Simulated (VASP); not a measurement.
Input and output of a VASP PBE single-point calculation on ZrSe2 (1T (CdI2) bulk)

INCAR

```
IBRION = -1
NSW = 0
ENCUT = 520
EDIFF = 1E-7
LWAVE = .FALSE.
NBANDS = 19
LCHARG = .FALSE.
ISIF = 2
GGA = PE
LASPH = .TRUE.
NELM = 120
LREAL = .FALSE.
ISMEAR = -1
SIGMA = 0.02
PREC = Accurate
```

KPOINTS

```
KPOINTS created by Atomic Simulation Environment
0
Gamma
12 12 4
0 0 0
```

KPOINTS_OPT

```
special points
7
Reciprocal
0.0000000000 0.0000000000 0.0000000000 1
0.5000000000 0.0000000000 0.0000000000 1
0.3333333333 0.3333333333 0.0000000000 1
0.0000000000 0.0000000000 0.5000000000 1
0.5000000000 0.0000000000 0.5000000000 1
0.3333333333 0.3333333333 0.5000000000 1
0.0500000000 0.0000000000 0.0000000000 1
```

POSCAR

```
Zr Se
 1.0000000000000000
     3.7881123391740230    0.0000000000291961   -0.0000000000000000
    -1.8940561696122959    3.2806015180993993   -0.0000000000000000
     0.0000000000000000   -0.0000000000000000    6.1800627948783520
 Zr  Se
   1   2
Cartesian
 -0.0000000000000000 -0.0000000000000000  0.0000000000000000
 -0.0000000000168567  2.1870676787426651  1.5685605959759530
  1.8940561695785829  1.0935338393859306  4.6115021989024010
```

VASP ran with the recommended PBE PAW datasets (24 valence electrons in the cell).

Command

```
mpirun -np 1 vasp_std
```

OSZICAR

```
N       E                     dE             d eps       ncg     rms          rms(c)
DAV:   1     0.163742706413E+03    0.16374E+03   -0.11586E+04  2622   0.115E+03
DAV:   2    -0.113562163775E+02   -0.17510E+03   -0.17131E+03  3359   0.265E+02
DAV:   3    -0.209713578354E+02   -0.96151E+01   -0.95601E+01  4212   0.565E+01
DAV:   4    -0.211815305542E+02   -0.21017E+00   -0.20959E+00  3573   0.723E+00
DAV:   5    -0.211860035364E+02   -0.44730E-02   -0.44715E-02  3694   0.895E-01    0.131E+01
DAV:   6    -0.196297743240E+02    0.15562E+01   -0.51219E+00  2825   0.122E+01    0.520E+00
DAV:   7    -0.195728206483E+02    0.56954E-01   -0.41115E-01  3033   0.350E+00    0.264E+00
DAV:   8    -0.195715528530E+02    0.12678E-02   -0.86340E-02  3227   0.170E+00    0.473E-01
DAV:   9    -0.195724496349E+02   -0.89678E-03   -0.10060E-02  2986   0.668E-01    0.246E-01
DAV:  10    -0.195727470918E+02   -0.29746E-03   -0.88143E-04  3541   0.228E-01    0.971E-02
DAV:  11    -0.195727262793E+02    0.20813E-04   -0.31979E-05  3245   0.378E-02    0.278E-02
DAV:  12    -0.195727379430E+02   -0.11664E-04   -0.27810E-05  2910   0.301E-02    0.969E-03
DAV:  13    -0.195727384123E+02   -0.46940E-06   -0.61790E-07  3693   0.397E-03    0.484E-03
DAV:  14    -0.195727389023E+02   -0.48993E-06   -0.12246E-06  2921   0.615E-03    0.111E-03
DAV:  15    -0.195727388450E+02    0.57315E-07   -0.30523E-08  2173   0.115E-03
   1 F= -.19572739E+02 E0= -.19572738E+02  d E =-.242277E-05
       N       E                     dE             ncg
DAV:   1     0.218197230971E+04   -0.37444E+04      266
DAV:   2     0.945196940423E+03   -0.12368E+04      347
DAV:   3     0.879589451213E+03   -0.65607E+02      414
DAV:   4     0.878132759464E+03   -0.14567E+01      358
DAV:   5     0.878097179419E+03   -0.35580E-01      346
DAV:   6     0.878096758262E+03   -0.42116E-03      355
DAV:   7     0.878096751714E+03   -0.65475E-05      368
DAV:   8     0.878096751666E+03   -0.47895E-07      315
```

From OUTCAR

```
k-points           NKPTS =     69   k-points in BZ     NKDIM =     69   number of bands    NBANDS=     19

   NELECT =      24.0000    total number of electrons

   dimension x,y,z NGX =    28 NGY =   28 NGZ =   48
   dimension x,y,z NGXF=    56 NGYF=   56 NGZF=   96

  energy-cutoff  :      520.00
  volume of cell :       76.80
      direct lattice vectors                 reciprocal lattice vectors
     3.788112339  0.000000000  0.000000000     0.263983723  0.152411074  0.000000000
    -1.894056170  3.280601518  0.000000000    -0.000000000  0.304822148  0.000000000
     0.000000000  0.000000000  6.180062795     0.000000000  0.000000000  0.161810654

 k-points in reciprocal lattice and weights: KPOINTS created by Atomic Simulation Env
   0.00000000  0.00000000  0.00000000       0.002
   0.08333333  0.00000000  0.00000000       0.010
   0.16666667  0.00000000  0.00000000       0.010
   0.25000000  0.00000000  0.00000000       0.010
   0.33333333  0.00000000  0.00000000       0.010
   0.41666667  0.00000000  0.00000000       0.010
   0.50000000  0.00000000  0.00000000       0.005
   0.08333333  0.08333333  0.00000000       0.010
   ...

 E-fermi :   4.4966

 k-point     1 :       0.0000    0.0000    0.0000
  band No.  band energies     occupation
      1     -45.1543      2.00000
      2     -23.2010      2.00000
      3     -23.0912      2.00000
      4     -23.0912      2.00000
      5      -8.8939      2.00000
      6      -7.6393      2.00000
      7      -0.3954      2.00000
      8       1.6609      2.00000
      9       1.6609      2.00000
     10       4.2929      1.99992
     11       4.2929      1.99992
     12       4.3400      1.99920
     13       5.3888      0.00000
     14       5.3888      0.00000
     15       5.8406      0.00000
     16       8.5722      0.00000
     17       8.5722      0.00000
     18       9.0624      0.00000
     19       9.3708      0.00000

 k-point     2 :       0.0833    0.0000    0.0000
  band No.  band energies     occupation
      1     -45.1535      2.00000
      2     -23.1981      2.00000
      3     -23.1038      2.00000
      4     -23.0939      2.00000
      5      -8.8308      2.00000
      6      -7.6451      2.00000
      7      -0.2991      2.00000
      8       1.5577      2.00000
      9       1.6972      2.00000
     10       3.6906      2.00000
     11       4.0232      2.00000
     12       4.3302      1.99951
     13       5.4651      0.00000
     14       5.6662      0.00000
     15       5.9637      0.00000
     16       8.2875      0.00000
     17       8.5524      0.00000
     18       9.4721      0.00000
     19       9.9980      0.00000

 k-point     3 :       0.1667    0.0000    0.0000
  band No.  band energies     occupation
      1     -45.1513      2.00000
      2     -23.1901      2.00000
      3     -23.1381      2.00000
      4     -23.1013      2.00000
      5      -8.6531      2.00000
      6      -7.6608      2.00000
      7      -0.0235      2.00000
      8       1.3420      2.00000
      9       1.7870      2.00000
     10       2.6201      2.00000
     11       3.5837      2.00000
     12       4.1402      2.00000
     13       5.3547      0.00000
     14       6.1063      0.00000
     15       6.2551      0.00000
     16       8.2227      0.00000
     17       8.5749      0.00000
     18      10.3853      0.00000
     19      11.0215      0.00000

 k-point     4 :       0.2500    0.0000    0.0000
  band No.  band energies     occupation
      1     -45.1482      2.00000
      2     -23.1871      2.00000
      3     -23.1766      2.00000
      4     -23.1114      2.00000
      5      -8.3969      2.00000
      6      -7.6806      2.00000
      7       0.3743      2.00000
      8       1.1448      2.00000
      9       1.6090      2.00000
     10       1.8765      2.00000
     11       3.2320      2.00000
     12       3.6477      2.00000
     13       5.1667      0.00000
     14       6.4376      0.00000
     15       6.5933      0.00000
     16       8.5584      0.00000
     17       8.7490      0.00000
     18      11.0909      0.00000
     19      11.7170      0.00000

 k-point     5 :       0.3333    0.0000    0.0000
  band No.  band energies     occupation
      1     -45.1451      2.00000
      2     -23.2313      2.00000
      3     -23.1673      2.00000
      4     -23.1214      2.00000
      5      -8.1271      2.00000
      6      -7.6916      2.00000
      7       0.4460      2.00000
      8       0.9706      2.00000
      9       1.2913      2.00000
     10       1.9048      2.00000
     11       3.0047      2.00000
     12       3.0398      2.00000
     13       4.9993      0.00000
     14       6.6552      0.00000
     15       6.9402      0.00000
     16       8.9417      0.00000
     17       9.0265      0.00000
     18      11.0022      0.00000
     19      11.5224      0.00000

 k-point     6 :       0.4167    0.0000    0.0000
  band No.  band energies     occupation
      1     -45.1428      2.00000
      2     -23.2645      2.00000
      3     -23.1592      2.00000
      4     -23.1288      2.00000
      5      -7.9402      2.00000
      6      -7.6704      2.00000
      7      -0.0686      2.00000
      8       1.2132      2.00000
      9       1.5214      2.00000
     10       1.8769      2.00000
     11       2.4155      2.00000
     12       2.9795      2.00000
     13       4.8885      0.00000
     14       6.8075      0.00000
     15       7.1764      0.00000
     16       9.0684      0.00000
     17       9.2615      0.00000
     18      10.5251      0.00000
     19      11.3795      0.00000

 k-point     7 :       0.5000    0.0000    0.0000
  band No.  band energies     occupation
      1     -45.1420      2.00000
      2     -23.2766      2.00000
      3     -23.1562      2.00000
      4     -23.1314      2.00000
      5      -7.8884      2.00000
      6      -7.6411      2.00000
      7      -0.2729      2.00000
      8       1.3869      2.00000
      9       1.6300      2.00000
     10       1.8570      2.00000
     11       2.1412      2.00000
     12       2.9714      2.00000
     13       4.8495      0.00000
     14       6.8696      0.00000
     15       7.2305      0.00000
     16       9.1250      0.00000
     17       9.3506      0.00000
     18      10.2018      0.00000
     19      11.5025      0.00000

 k-point     8 :       0.0833    0.0833    0.0000
  band No.  band energies     occupation
      1     -45.1520      2.00000
      2     -23.1926      2.00000
      3     -23.1267      2.00000
      4     -23.0996      2.00000
      5      -8.7103      2.00000
      6      -7.6558      2.00000
      7      -0.1123      2.00000
      8       1.4061      2.00000
      9       1.7485      2.00000
     10       2.9880      2.00000
     11       3.5738      2.00000
     12       4.2342      2.00000
     13       5.5809      0.00000
     14       5.8148      0.00000
     15       6.2263      0.00000
     16       8.2900      0.00000
     17       8.3877      0.00000
     18      10.2198      0.00000
     19      10.7492      0.00000

 k-point     9 :       0.1667    0.0833    0.0000
  band No.  band energies     occupation
      1     -45.1493      2.00000
      2     -23.1834      2.00000
      3     -23.1652      2.00000
      4     -23.1100      2.00000
      5      -8.4923      2.00000
      6      -7.6740      2.00000
      7       0.2343      2.00000
      8       1.2221      2.00000
      9       1.7414      2.00000
     10       2.1177      2.00000
     11       3.0968      2.00000
     12       3.9097      2.00000
     13       5.4588      0.00000
     14       6.1543      0.00000
     15       6.5741      0.00000
     16       8.2383      0.00000
     17       8.6661      0.00000
     18      11.1758      0.00000
     19      11.6532      0.00000

 k-point    10 :       0.2500    0.0833    0.0000
  band No.  band energies     occupation
      1     -45.1462      2.00000
      2     -23.2101      2.00000
      3     -23.1716      2.00000
      4     -23.1220      2.00000
      5      -8.2252      2.00000
      6      -7.6913      2.00000
      7       0.6186      2.00000
      8       0.9976      2.00000
      9       1.2585      2.00000
     10       1.9036      2.00000
     11       2.7951      2.00000
     12       3.3743      2.00000
     13       5.3143      0.00000
     14       6.4408      0.00000
     15       6.9010      0.00000
     16       8.3337      0.00000
     17       9.1601      0.00000
     18      11.4887      0.00000
     19      11.9274      0.00000

 ...

  Total        0.5467950      0.5467950      1.1243396      0.0000000      0.0000000      0.0000000
  in kB       11.4068542     11.4068542     23.4551860      0.0000000      0.0000000      0.0000000
  external PRESSURE =      15.4229648 kB  Pullay stress =       0.0000000 kB

 POSITION                                       TOTAL-FORCE (eV/Angst)
 -----------------------------------------------------------------------------------
      0.00000      0.00000      0.00000         0.000000     -0.000000      0.000000
     -0.00000      2.18707      1.56856        -0.000000      0.000000      0.134182
      1.89406      1.09353      4.61150         0.000000     -0.000000     -0.134182
 -----------------------------------------------------------------------------------
    total drift:                               -0.000000     -0.000000     -0.000000

  FREE ENERGIE OF THE ION-ELECTRON SYSTEM (eV)
  ---------------------------------------------------
  free  energy   TOTEN  =       -19.5727388450 eV

  energy  without entropy=      -19.5727364222  energy(sigma->0) =      -19.57273763
```

```json
{"gap between bands v and c": "0.30 eV", "least direct gap": "1.05 eV", "pressure": "1.5 GPa", "largest force": "0.13 eV/Å"}
```

Band v is the last that the valence electrons fill when counted band by band, and c is the next.

The run took about 38 s on one core of a shared host (Intel Xeon 6975P-C) and held 0.3 GiB at most.
